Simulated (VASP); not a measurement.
Crystal: CuF2.

```
Cu F
1.0
     2.59395   -1.59014    0.00000
     2.59395    1.59014    0.00000
    -0.00255    0.00000    3.65801
Cu F
1 2
Direct
  0.00000 0.00000 0.00000
  0.68790 0.68790 0.28890
  0.31210 0.31210 0.71110
```

The cell comes from a database or a generator and needn't be the stable form of this composition.

Base run:

```yaml
Program: VASP 6.6.1
Functional: LDA
Potentials_or_basis: VASP PAW LDA potentials, release 64 (Cu, F)
Cutoff: 520 eV
k_mesh: 7 × 7 × 5
Occupations: gaussian, width 0.05 eV
Spin: no spin polarisation
Hubbard_terms: Cu d U = 3 eV
```

Its results: pressure -6.1 GPa; largest force 1.846 eV/Å.

Task: The run is repeated on the same cell with these changes: spin from no spin polarisation to collinear spin, ferromagnetic start; fixed moment from none to 2 μB. What comes out?

Result: Pressure 7.4 GPa; site moments Cu +1.08; F +0.35 μB; largest force 0.764 eV/Å.

Caveats: an odd number of electrons without spin polarisation forces a metal (some runs); a magnetic or distorted state may lie lower (some runs); U without spin polarisation on a metal has little footing (some runs); the moment is held away from its start (some runs); the total moment is fixed, so each spin has its own Fermi level (some runs); a cell with one magnetic atom can't hold antiferromagnetic order, which such compounds often take (some runs).

Run times: of two timed runs behind this (LDA+U single point; inputs of 3 atoms), the shorter took 10 s of wall time and the longer 23 s, on one MPI rank of Intel Xeon 6975P-C (Granite Rapids). Launch command: `mpirun -np 1 vasp_std > vasp.out`. The hosts were shared with other jobs.
